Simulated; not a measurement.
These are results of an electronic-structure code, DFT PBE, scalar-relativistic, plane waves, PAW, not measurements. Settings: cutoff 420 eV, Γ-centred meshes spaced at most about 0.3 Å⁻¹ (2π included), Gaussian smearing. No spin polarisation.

Temperature and zero-point effects are left out.

Two relaxed structures of ZnCd₂Te₃:

A.

```yaml
crystal:
  lattice:
    - [4.56507, 0.00000, 0.00000]
    - [-2.28253, 3.95346, 0.00000]
    - [0.00000, 0.00000, 22.60615]
  atoms:
    - { symbol: Zn, position: [0.33333, 0.66667, 0.33464] }
    - { symbol: Zn, position: [0.66667, 0.33333, 0.83464] }
    - { symbol: Cd, position: [0.33333, 0.66667, 0.99969] }
    - { symbol: Cd, position: [0.33333, 0.66667, 0.67234] }
    - { symbol: Cd, position: [0.66667, 0.33333, 0.17234] }
    - { symbol: Cd, position: [0.66667, 0.33333, 0.49969] }
    - { symbol: Te, position: [0.33333, 0.66667, 0.12592] }
    - { symbol: Te, position: [0.33333, 0.66667, 0.45347] }
    - { symbol: Te, position: [0.33333, 0.66667, 0.79894] }
    - { symbol: Te, position: [0.66667, 0.33333, 0.29894] }
    - { symbol: Te, position: [0.66667, 0.33333, 0.62592] }
    - { symbol: Te, position: [0.66667, 0.33333, 0.95347] }
```

B.

```yaml
crystal:
  lattice:
    - [4.57150, 0.00000, 0.00000]
    - [-2.28575, 3.95904, 0.00000]
    - [0.00000, 0.00000, 11.25647]
  atoms:
    - { symbol: Zn, position: [0.00000, 0.00000, 0.99911] }
    - { symbol: Cd, position: [0.66667, 0.33333, 0.67459] }
    - { symbol: Cd, position: [0.33333, 0.66667, 0.32878] }
    - { symbol: Te, position: [0.33333, 0.66667, 0.58205] }
    - { symbol: Te, position: [0.66667, 0.33333, 0.92853] }
    - { symbol: Te, position: [0.00000, 0.00000, 0.23694] }
```

Question: Which would you expect to be lower, and how large is the difference?

Answer: B is lower, by 5 meV/atom. A has Zn and Cd ordered on wurtzite sites, space group P6_3mc (No. 186), 34.0 Å³/atom and a gap of 0.60 eV on its mesh; B has Zn and Cd ordered on zinc blende sites, space group P3m1 (No. 156), 34.0 Å³/atom and a gap of 0.58 eV. In A, Zn has 4 Te at 2.69–2.76 Å; around Cd on its first site lie 4 Te at 2.84–2.85 Å; Te on its first site has 4 Cd at 2.84–2.85 Å; 3 more sites not described. In B, Zn has 4 Te at 2.68–2.76 Å; Cd on its first site has 4 Te at 2.84–2.86 Å; Te on its first site is surrounded by 4 Cd at 2.84–2.85 Å; 3 more sites not described. Both come from invented guesses. The lowest form computed isn't among them: it has Zn and Cd ordered on zinc blende sites, space group Cc (No. 9), 33.8 Å³/atom and lies 11 meV/atom below the best shown.

These runs have no spin–orbit coupling, which can matter for Te. Kohn–Sham gaps at this level usually fall short of measured ones. The missing spin–orbit coupling can work the other way here. Cells relaxed within their symmetry can be saddle points. Some types were kept out of the candidates beforehand, so the set may lack a known form.
